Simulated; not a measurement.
# Two states of CoCl$_{2}$

```
CELL_PARAMETERS angstrom
5.91660 0.00000 0.00000
0.00000 5.91660 0.00000
0.00000 0.00000 3.88929
ATOMIC_POSITIONS crystal
Co 0.00000 0.00000 0.00000
Co 0.50000 0.50000 0.50000
Cl 0.30400 0.30400 0.00000
Cl 0.69600 0.69600 0.00000
Cl 0.80400 0.19600 0.50000
Cl 0.19600 0.80400 0.50000
```

The numbers come from plane-wave PAW DFT: PBE, with U_eff = 2.57 eV on Co d (all-electron-ortho-atomic projectors), 420 eV, 4×4×6 Γ-centred k points, fermi-dirac occupations (width 0.0274 eV). Nothing was relaxed.

State A: Co1 up, Co2 down (collinear spin). State B: Co1 up, Co2 up (collinear spin).

Q: Compare the two self-consistent states.

A: State A is lower by 11.0 meV an atom at zero smearing.

| state | free energy (meV/atom) | largest moment in a small sphere (μB) | net moment (μB/cell) | gap on mesh (eV) | pressure (GPa) | largest force (eV/Å) |
| --- | --- | --- | --- | --- | --- | --- |
| A | 0.0 | 2.63 | 0.00 | 2.15 | -4.2 | 0.18 |
| B | 11.0 | 2.67 | 6.00 | 1.82 | -4.0 | 0.18 |

Origin: a known structure type with other elements, at an estimated volume, so it need not be a known compound. Caveats: gaps of Fe, Co and Ni magnets come out low on these datasets.

Run times: of two timed runs behind this (inputs of 6 atoms), the shorter took 68 s of wall time and the longer 1.8 min, on one thread (processor not recorded). The program was a development build.
